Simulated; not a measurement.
# Run, Zn$_{2}$BrN

input.yaml

```yaml
crystal:
  lattice:
    - [6.19139487, -0.0338831, -0.06201915]
    - [-0.04165992, 7.48612233, -0.16153252]
    - [-0.06074335, -0.12867721, 6.03221355]
  atoms:
    - { symbol: Br, position: [0.450764, 0.391047, 0.387141] }
    - { symbol: Br, position: [0.580322, 0.628794, 0.861097] }
    - { symbol: Br, position: [0.082671, 0.876719, 0.891398] }
    - { symbol: Br, position: [0.91707, 0.091145, 0.370082] }
    - { symbol: Zn, position: [0.624163, 0.691698, 0.353286] }
    - { symbol: Zn, position: [0.354166, 0.33665, 0.832452] }
    - { symbol: Zn, position: [0.865776, 0.166978, 0.856721] }
    - { symbol: Zn, position: [0.143874, 0.815804, 0.358069] }
    - { symbol: Zn, position: [0.504488, 0.945203, 0.652065] }
    - { symbol: Zn, position: [0.517995, 0.020886, 0.176937] }
    - { symbol: Zn, position: [0.011831, 0.446123, 0.167279] }
    - { symbol: Zn, position: [0.968521, 0.548131, 0.689445] }
    - { symbol: "N", position: [0.434223, 0.873211, 0.372472] }
    - { symbol: "N", position: [0.558689, 0.135732, 0.890087] }
    - { symbol: "N", position: [0.044256, 0.379068, 0.883002] }
    - { symbol: "N", position: [0.930465, 0.629641, 0.381129] }
kpoints:
  mp_grid: { grid: [3, 3, 3], shift: [0.5, 0.5, 0.5] }
magnetization:
  spin_polarized: false
scf:
  occupations: { method: gaussian, width: 0.1009 }
  lower_state_search: "off"
  max_iter: 200
hamiltonian:
  pseudopotentials: { kind: paw }
  xc: r2scan
basis:
  ecutwfc: 500
  fft_grid_basis: typed
output:
  forces: true
  stress: true
  eigenvalues: true
  bader: true
  populations: true
  elf: true
  write_potential: true
  volumetric_format: npy
  dos:
    e_range: [-12, 8]
    de: 0.05
    projected: { site_lists: { Br: [Br], "N": ["N"], Zn: [Zn] } }
checkpoint:
  read: saved_state
```

The run starts from an earlier solution of this cell. 

Parts of the output:

```
Pseudopotentials: kind: paw
Pseudopotential: Br, paw, valence charge 7, recommended cutoff 500 eV (meta_gga), Br.paw
Pseudopotential: Zn, paw, valence charge 12, recommended cutoff 500 eV (meta_gga), Zn.paw
Pseudopotential: N, paw, valence charge 5, recommended cutoff 500 eV (meta_gga), N.paw
Functional definition: r2SCAN
  exchange = r2scan_x(k0 = k0, k1 = k1, a1 = a1)
  correlation = r2scan_c
Crystal: 16 atoms, lattice volume = 279.424 Å³
Basis set: ecut = 500 eV, 7095 PW (Γ), exchange–correlation on 192×240×180 points (64 copies of the dense FFT grid, shifted against one another)
Bands: 88, of which v1, the nominal top of the filled ones, is band 72 counted from 1 (71 counted from 0)
Symmetry: 1 space group operations
Space group: P1 (ITA 1), of the structure as read, at distance tolerance 6.5e-5 Å
k-points: 14 of 27 (time reversal used)
Initial density: read from a saved state, or passed on in memory by an earlier SCF of this step, an earlier step, the calling program or the single point that the run made first
Functional: x = r2scan, c = r2scan; τ floored in thin density (d = 2e-4 eV/Å³)
SCF iter   1: F=-39322.7776 eV  Δρ=1.05e-3  dr2=7.64e-4  dr2_τ=2.37e-4
SCF iter   2: F=-39322.7778 eV  Δρ=5.52e-4  dr2=2.38e-4  dr2_τ=5.46e-5
SCF iter   3: F=-39322.7778 eV  Δρ=1.46e-4  dr2=5.19e-5  dr2_τ=5.03e-6
SCF iter   4: F=-39322.7778 eV  Δρ=6.22e-5  dr2=6.38e-6  dr2_τ=4.81e-7
SCF iter   5: F=-39322.7778 eV  Δρ=3.13e-5  dr2=1.52e-6  dr2_τ=2.13e-7
SCF iter   6: F=-39322.7778 eV  Δρ=5.47e-6  dr2=7.70e-8  dr2_τ=1.12e-8
Free energy (F): -39322.7778 eV
Harris-Foulkes:  -39322.7778 eV  (|F-HF|=6.44e-8)
Internal energy: -39322.7778 eV  (E = F + TS)
E sigma→0 (E₀):  -39322.7778 eV
Fermi energy:    7.2894 eV
--- Forces (eV/Å), atoms counted from 1 ---
  atom   1  Br    -0.6559    -0.5811    -0.1813
  atom   2  Br    -0.1478     0.2177     0.4916
  atom   3  Br     0.0368    -0.0073    -0.3262
  atom   4  Br     0.1038     0.8082     0.3897
  atom   5  Zn     2.1873    -1.6878    -0.3886
  atom   6  Zn     0.2348    -0.9970     0.2874
  atom   7  Zn    -0.4087     0.2660    -0.1442
  atom   8  Zn    -1.2039    -0.8397    -0.1408
  atom   9  Zn     0.0722     2.0301     2.8483
  atom  10  Zn     0.8049     2.8191    -3.5345
  atom  11  Zn    -0.4142     1.4108     2.0619
  atom  12  Zn    -0.4916     0.9310    -1.8999
  atom  13  N     -1.3338    -0.9815     0.8362
  atom  14  N     -0.3714    -1.1335    -0.1500
  atom  15  N      1.5842    -1.5784    -0.8405
  atom  16  N      0.0032    -0.6765     0.6907
--- Stress (GPa, compression-positive) ---
        2.0673       0.7396       0.0254
        0.7396       3.2738       0.5717
        0.0254       0.5717       3.8738
  P = ⅓ Tr σ = 3.0716 GPa (30.716 kbar)
--- Löwdin populations: 16 sites ---
  site symbol       q [e]
     0     Br      7.6573
     1     Br      7.6362
     2     Br      7.6503
     3     Br      7.6528
     4     Zn     10.6765
     5     Zn     10.6972
     6     Zn     10.6867
     7     Zn     10.6720
     8     Zn     10.7188
     9     Zn     10.6869
    10     Zn     10.6993
    11     Zn     10.6963
    12      N      6.7190
    13      N      6.6087
    14      N      6.6910
    15      N      6.6313
  spilling = 0.0085 (of n_electrons = 144.0000)
```

Absolute energies hang on the potentials; compare differences alone.

Origin: a known structure type with other elements, at an estimated volume, so it need not be a known compound. Caveats: atoms or cell far from equilibrium.

Cost: the run behind this (16 atoms in its input) took 3.5 min on one thread (processor not recorded). The program was a development build.
